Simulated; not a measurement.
**Structure relaxation of CaB₂C₂**

These are results of an electronic-structure code, DFT PBE, scalar-relativistic, plane waves, PAW, not measurements. Cutoff 420 eV, Γ-centred k mesh, Gaussian smearing, no spin polarisation in the final step.

CaB₂C₂ was placed on the sites of a reported LaB2C2 cell (P4/mbm, No. 127), with Ca in place of La, at a guessed volume.

```
CELL_PARAMETERS angstrom
5.19978 0.00000 0.00000
0.00000 5.19978 0.00000
0.00000 0.00000 3.81051
ATOMIC_POSITIONS crystal
Ca 0.00000 0.00000 0.00000
Ca 0.50000 0.50000 0.00000
B 0.36130 0.86130 0.50000
B 0.13870 0.36130 0.50000
B 0.63870 0.13870 0.50000
B 0.86130 0.63870 0.50000
C 0.16010 0.66010 0.50000
C 0.33990 0.16010 0.50000
C 0.83990 0.33990 0.50000
C 0.66010 0.83990 0.50000
```

Cell and atoms relax at zero pressure; the relaxation can't lower the symmetry of the start. After a coarse first stage the cell is made exact in the group found at 0.06 Å.

The zero of energy is the elements' standard structures at the same level; no fitted shifts are applied.

(1) Describe the relaxed structure.

(2) What are its volume, energy, density and gap?

## Answers

(1) It keeps P4/mbm (No. 127). Conventional cell: a = 5.360 Å, c = 3.748 Å. Ca is coordinated by 8 C at 2.75 Å and 8 B at 2.79 Å; around B lie 3 C at 1.53–1.60 Å; around C lie 3 B at 1.53–1.60 Å.

```cif
data_structure
_symmetry_space_group_name_H-M 'P4/mbm'
_symmetry_Int_Tables_number 127
_cell_length_a 5.3595
_cell_length_b 5.3595
_cell_length_c 3.7478
_cell_angle_alpha 90.000
_cell_angle_beta 90.000
_cell_angle_gamma 90.000
_cell_volume 107.65
loop_
_atom_site_label
_atom_site_type_symbol
_atom_site_symmetry_multiplicity
_atom_site_Wyckoff_symbol
_atom_site_fract_x
_atom_site_fract_y
_atom_site_fract_z
_atom_site_occupancy
Ca1 Ca 2 a 0.00000 0.00000 0.00000 1
B1 B 4 h 0.36072 0.86072 0.50000 1
C1 C 4 h 0.15936 0.65936 0.50000 1
```

(2) The volume per atom is 10.77 Å³ and the density is 2.64 g/cm³. The energy over the elements is -0.32 eV/atom and the gap on the 8×8×10 mesh is 0 eV (a metal).

The final run used a 8×8×10 mesh on its 10-atom cell and 0.10 eV smearing. The k mesh leaves about 4 meV/atom of noise in metals. A structure relaxed within its symmetry needn't be a true minimum. The steps took about 2.1 core-minutes in all.